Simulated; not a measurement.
Self-consistent states of NaFeO2-type RbGdSe2

Level of theory: LDA+U, U_eff = 7.0 eV (Dudarev form) on Gd f, fully localised double counting, scalar-relativistic datasets, 420 eV, PAW set soft_2 (made for PBE), 5×5×3 mesh, Gaussian smearing of 0.05 eV; plane-wave PAW code unnamed.

```yaml
crystal:
  lattice:
    - [2.14065, 1.23591, 7.77139]
    - [-2.14065, 1.23591, 7.77139]
    - [0.00000, -4.94363, 15.54277]
  atoms:
    - { symbol: Rb, position: [0.50000, 0.50000, 0.25000] }
    - { symbol: Gd, position: [0.00000, 0.00000, 0.00000] }
    - { symbol: Se, position: [0.26670, 0.26670, 0.13335] }
    - { symbol: Se, position: [0.73330, 0.73330, 0.36665] }
    - { symbol: Rb, position: [0.50000, 0.50000, 0.75000] }
    - { symbol: Gd, position: [0.00000, 0.00000, 0.50000] }
    - { symbol: Se, position: [0.26670, 0.26670, 0.63335] }
    - { symbol: Se, position: [0.73330, 0.73330, 0.86665] }
```

The cell is an idealised prototype at the compound's measured volume; the real structure may be a distorted variant. The cell shown is twice the primitive one.

Cell and atoms stay fixed, and the cell was started in 17 ways, of which 4 didn't converge and are left out, without spin–orbit coupling. The starts were built for 7 f electrons on Gd, a formal count that the converged states needn't keep. Starting moments of the plain starts: Gd2 7.00; Gd6 7.00 μB (atoms counted from 1).

Q: How many distinct unconstrained states are reached, over what range, and what is the lowest like? The starts that converged:
- ferromagnetic start, free, default search
- ferromagnetic start, free, symmetry kept, no search
- canted directions held, 30° (constrained)
- total moment locked, 12.60 μB per cell (constrained)
- no spin polarisation
- antiferromagnetic start, free
- antiferromagnetic directions held (constrained)
- antiferromagnetic site moments held at Gd2 7.01; Gd6 -7.01 μB at first, then free
- ferromagnetic start, free, natural orbitals of the symmetric run filled by rank
- ferrimagnetic site moments held at Gd2 7.01; Gd6 -2.80 μB at first, then free
- total moment locked, 14.00 μB per cell (constrained)
- site moments held at Gd2 6.66; Gd6 6.66 μB (constrained)
- total moment held at first, then free, 7.00 μB per cell

A: 3 distinct free states (told apart by 2 meV/atom, or by moments or gap), the highest 821.8 meV/atom up. The lowest has a gap of 1.80 eV; it came from: antiferromagnetic start, free; ferrimagnetic site moments held at Gd2 7.01; Gd6 -2.80 μB at first, then free; antiferromagnetic site moments held at Gd2 7.01; Gd6 -7.01 μB at first, then free.

Energies count from the lowest free state found; constrained states (a lock kept on the moments, or spin off) can lie above or below free ones. A natural orbital (eigenvector of a shell's occupation matrix) is counted as filled above 0.75 (0.9 in a metal) and as partly filled from 0.35 up to that; ↑ and ↓ are the spin channels.

| state | reached from | ΔE (meV/atom) | gap (eV) | P (GPa) | cell spin moment (μB) | site spin moments (μB; Gaussian-weighted where vectors) | shell filling | Hubbard energy (eV/cell) | flags |
| --- | --- | --- | --- | --- | --- | --- | --- | --- | --- |
| 1 | antiferromagnetic start, free; ferrimagnetic site moments held at Gd2 7.01; Gd6 -2.80 μB at first, then free; antiferromagnetic site moments held at Gd2 7.01; Gd6 -7.01 μB at first, then free | 0.0 | 1.80 | -2.6 | 0.00 | Gd 7.02, -7.02 | Gd 7↑ 0↓, 7.03 e; Gd 0↑ 7↓, 7.03 e | 0.21 | – |
| 2 | antiferromagnetic directions held (constrained) | 0.0 | 1.80 | -2.6 | 0.00 | Gd 7.02, -7.02 | Gd 7↑ 0↓, 7.03 e; Gd 0↑ 7↓, 7.03 e | 0.21 | – |
| 3 | canted directions held, 30° (constrained) | 0.3 | 1.60 | -2.6 | 13.52 | Gd2 (0.00, 0.00, 6.73); Gd6 (3.37, 0.00, 5.83) | Gd 7 filled of 14 spin orbitals, 7.03 e | 0.21 | – |
| 4 | ferromagnetic start, free, symmetry kept, no search; ferromagnetic start, free, natural orbitals of the symmetric run filled by rank; ferromagnetic start, free, default search | 0.3 | 1.59 | -2.6 | 14.00 | Gd 7.01 | Gd 7↑ 0↓, 7.03 e | 0.21 | – |
| 5 | total moment locked, 14.00 μB per cell (constrained) | 0.3 | 1.59 | -2.6 | 14.00 | Gd 7.01 | Gd 7↑ 0↓, 7.03 e | 0.21 | – |
| 6 | site moments held at Gd2 6.66; Gd6 6.66 μB (constrained) | 108.8 | 1.32 | – | 14.00 | Gd 6.66; Se 0.13 | Gd 7↑ 0↓, 7.07 e | 0.56 | – |
| 7 | total moment locked, 12.60 μB per cell (constrained) | 232.6 | metal | -2.8 | 12.60 | Gd 6.91; Se -0.17 | Gd 7↑ 0↓, 7.03 e | 0.22 | – |
| 8 | total moment held at first, then free, 7.00 μB per cell | 821.8 | 0.39 | -2.6 | 10.00 | Gd 5.04 | Gd 6↑ 1↓, 7.07 e | 0.50 | – |
| 9 | no spin polarisation | 2476.6 | metal | -1.1 | 0.00 | under 0.05 | Gd 3 filled, 1 partly in each spin, 7.63 e | 2.50 | occupations loosely converged |

Natural occupations of the lowest free state (state 1): Gd2 spin up: 1.00 1.00 1.00 1.00 1.00 1.00 1.00; Gd2 spin down: 0.00 0.00 0.00 0.00 0.01 0.01 0.01; Gd6 spin up: 0.00 0.00 0.00 0.00 0.01 0.01 0.01; Gd6 spin down: 1.00 1.00 1.00 1.00 1.00 1.00 1.00.

State 8 lies 821.8 meV/atom higher, or 6.57 eV per cell. It has a gap of 0.39 eV and a whole-number cell moment of 10 μB, as a collinear insulator must have; natural occupations Gd2 spin up: 0.04 1.00 1.00 1.00 1.00 1.00 1.00; Gd2 spin down: 0.00 0.00 0.00 0.00 0.01 0.01 1.00; Gd6 spin up: 0.04 1.00 1.00 1.00 1.00 1.00 1.00; Gd6 spin down: 0.00 0.00 0.00 0.00 0.01 0.01 1.00. On Gd2, N↑ − N↓ is 5.01 in size in state 8 against 6.97 in state 1: with fewer parallel spins, state 8 lacks part of the exchange energy behind Hund's first rule. They differ in magnetic order (signs of the magnetic ions' moments, up to an overall flip, +− in state 1, ++ in state 8) and in their orbitals (elements of the occupation matrices differ by up to 0.41). A third run (ferromagnetic start, free, symmetry kept, no search) has the order of state 8 and the orbitals of state 1 (matrices equal within 0.01); it lies 0.3 meV/atom higher than state 1, and state 8 lies 821.5 meV/atom higher than it. So of the 821.8 meV/atom the spin state and orbitals give 821.5 and the order of the moments 0.3 (within the error): the difference is almost all the shell's spin state. With J = 0 the Hubbard energy is (U/2) Σ λ(1 − λ), a penalty on fractional natural occupations. The sums Σ λ(1 − λ) over the cell's shells are 0.06 for state 1 and 0.14 for state 8, which at U/2 = 3.50 eV give 0.21 and 0.50 eV per cell. Of the difference of 6.57 eV per cell, the Hubbard term gives 0.28 eV and all other terms 6.29 eV, so the Hubbard term itself makes little of it, though U shapes both states. The spins of the shells differ too (N↑ − N↓ by up to 2.0 an ion), so the other terms hold Hund's exchange. The other terms are taken on each state's own density, so they aren't the result of a run without U.

Opposed moments on the two ions of this cell turn 4 of the 6 nearest magnetic neighbours at 4.28 Å against each other; some of these neighbours are also nearest neighbours of each other, so no collinear order can turn them all.

In the lowest free state the fixed cell carries a pressure of -2.6 GPa (the cell is larger than this level of theory would relax to) and forces up to 0.19 eV/Å; relaxing would change energies and could change the order of close states.

A still lower state can't be excluded. For metallic states the mesh is coarse, so energy differences carry some meV/atom. Spin–orbit coupling is left out, although for these shells it is strong enough to reorder states. U wasn't fitted or computed for this material, so the results show what this U gives and needn't match the real solid. Stress under a held lock on site moments or directions isn't converged. A gap on the mesh alone may shrink between mesh points.

Cost: 13 timed runs behind this (inputs of 8 atoms) needed 10 s to 3.7 min of wall time each (median 18 s), on 8 threads of Arm Neoverse V2. Launch command: `dft run input.yaml --threads 8 --pin off --max-ram 12288MiB --backend cpu --events-out ev --progress --plain --runs-dir out`. The hosts were shared with other jobs. The program was a development build.
